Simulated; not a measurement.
The calculation used DFT PBE, scalar-relativistic, plane waves, PAW. All cells share a 420 eV cutoff and Γ-centred k meshes spaced about 0.3 Å⁻¹ or finer (0.25 for metals, 2π included). No spin polarisation.

These are static total energies at zero pressure.

Compare these two cells of MgCd2O3, each relaxed at this level.

A. Space group Immm (No. 71), orthorhombic, a = 3.229 Å, b = 4.648 Å, c = 9.866 Å. Mg has 4 O at 2.18 Å and 2 O at 2.32 Å; Cd is surrounded by 6 O at 2.32–2.43 Å; around O on a site of symmetry mm2 lie 2 Mg at 2.18 Å and 4 Cd at 2.33–2.43 Å; around O on a site of symmetry mmm lie 4 Cd at 2.32 Å and 2 Mg at 2.32 Å.

B. Space group Cmc2_1 (No. 36), orthorhombic, a = 10.638 Å, b = 6.132 Å, c = 5.561 Å. Mg is surrounded by 4 O at 1.99 Å; around Cd lie 4 O at 2.22–2.25 Å; around O on a site of symmetry 1 lie 1 Mg at 1.99 Å and 3 Cd at 2.22–2.25 Å; O on a site of symmetry m has 2 Mg at 1.99 Å and 2 Cd at 2.22 Å.

Question: Which is lower in energy, and by how much?

Answer: B is lower, by 40 meV/atom. A has Mg and Cd ordered on rock salt sites, space group Immm (No. 71), 12.3 Å³/atom and a gap of 0.35 eV on its mesh; B has Mg and Cd ordered on wurtzite sites, space group Cmc2_1 (No. 36), 15.1 Å³/atom and a gap of 0.85 eV. Counting O atoms around Cd and Mg (those within 1.25 times the shortest such distance or 1.15 times the sum of covalent radii), A has Mg 6, Cd 6 and B has Mg 4, Cd 4. The lower one is the more open, so pressure narrows the difference. Both come from trial cells of a structure search.

Kohn–Sham gaps at this level usually fall short of measured ones. Small gaps are read on the mesh alone, and bands can cross between its points. With atoms moved at random, B came back. A had no clear such test and can be a saddle point.

Time and hardware: of two of the runs behind this (PBE cell relaxation; inputs of 6 to 12 atoms), the shorter took 7.8 min of wall time and the longer 11 min, on one thread of Intel Xeon at 2.5 GHz (Skylake/Cascade Lake). Launch command: `dft run input.yaml --threads 1 --pin off --max-ram 2560MiB --backend cpu --events-out ev --progress --plain --runs-dir out`. The hosts were shared with other jobs. The program was a development build.
